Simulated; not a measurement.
Level of theory: DFT PBE, scalar-relativistic, plane waves, PAW. Cutoff 420 eV, Γ-centred meshes of about 0.25 Å⁻¹ or finer for metals and 0.3 Å⁻¹ for insulators (2π included), Gaussian smearing. No spin polarisation.

These are static total energies at zero pressure.

Compare these two cells of HfBi3O, each relaxed at this level.

A.

```cif
data_structure
_symmetry_space_group_name_H-M 'Amm2'
_symmetry_Int_Tables_number 38
_cell_length_a 3.2717
_cell_length_b 11.8738
_cell_length_c 7.1942
_cell_angle_alpha 90.000
_cell_angle_beta 90.000
_cell_angle_gamma 90.000
_cell_volume 279.47
loop_
_atom_site_label
_atom_site_type_symbol
_atom_site_symmetry_multiplicity
_atom_site_Wyckoff_symbol
_atom_site_fract_x
_atom_site_fract_y
_atom_site_fract_z
_atom_site_occupancy
Hf1 Hf 2 b 0.50000 0.00000 0.54070 1
Bi1 Bi 4 d 0.00000 0.22795 0.68076 1
Bi2 Bi 2 a 0.00000 0.00000 0.93574 1
O1 O 2 a 0.00000 0.00000 0.38765 1
```

B.

```cif
data_structure
_symmetry_space_group_name_H-M 'P6/mmm'
_symmetry_Int_Tables_number 191
_cell_length_a 6.6080
_cell_length_b 6.6080
_cell_length_c 3.8677
_cell_angle_alpha 90.000
_cell_angle_beta 90.000
_cell_angle_gamma 120.000
_cell_volume 146.26
loop_
_atom_site_label
_atom_site_type_symbol
_atom_site_symmetry_multiplicity
_atom_site_Wyckoff_symbol
_atom_site_fract_x
_atom_site_fract_y
_atom_site_fract_z
_atom_site_occupancy
Hf1 Hf 1 b 0.00000 0.00000 0.50000 1
Bi1 Bi 3 g 0.50000 0.00000 0.50000 1
O1 O 1 a 0.00000 0.00000 0.00000 1
```

Question: Which is lower in energy, and by how much?

Answer: A is lower, by 148 meV/atom. A has space group Amm2 (No. 38), 27.9 Å³/atom and no gap on its mesh; B has space group P6/mmm (No. 191), 29.3 Å³/atom and no gap. The denser one is the lower, and pressure would at first widen the difference. In A, Hf is surrounded by 2 O at 1.97 Å, 2 Hf at 3.27 Å and 6 Bi at 3.28–3.32 Å; around Bi on a site of symmetry m lie 3 Bi at 3.27 Å, 2 Hf at 3.32 Å, 2 O at 3.43–3.56 Å and 3 Bi at 3.64–3.68 Å; O is surrounded by 2 Hf at 1.97 Å, 5 Bi at 3.25–3.56 Å, 2 O at 3.27 Å and 1 Bi at 3.94 Å; 1 more site not described. In B, Hf has 2 O at 1.93 Å, 6 Bi at 3.30 Å and 2 Hf at 3.87 Å; Bi is surrounded by 4 Bi at 3.30 Å, 2 Hf at 3.30 Å, 4 O at 3.83 Å and 2 Bi at 3.87 Å; around O lie 2 Hf at 1.93 Å and 12 Bi at 3.83 Å. Both come from trial cells of a structure search, whose lowest cell (P4/nmm, 26.1 Å³/atom) lies 96 meV/atom below the lower of the two.

Spin–orbit coupling, which can matter for Bi and Hf, is left out. A magnetic state wasn't ruled out in cells without spin, among them P6/mmm. Cells relaxed within their symmetry can be saddle points. Some types were kept out of the candidates beforehand, so the set may lack a known form.

Timing: 3 of the runs behind this (PBE cell relaxation; inputs of 5 to 10 atoms) took 80 s to 8.8 min of wall time each, on one thread of Arm Neoverse V2. Launch command: `dft run input.yaml --threads 1 --pin off --max-ram 2560MiB --backend cpu --events-out ev --progress --plain --runs-dir out`. The hosts were shared, and the program was a development build.
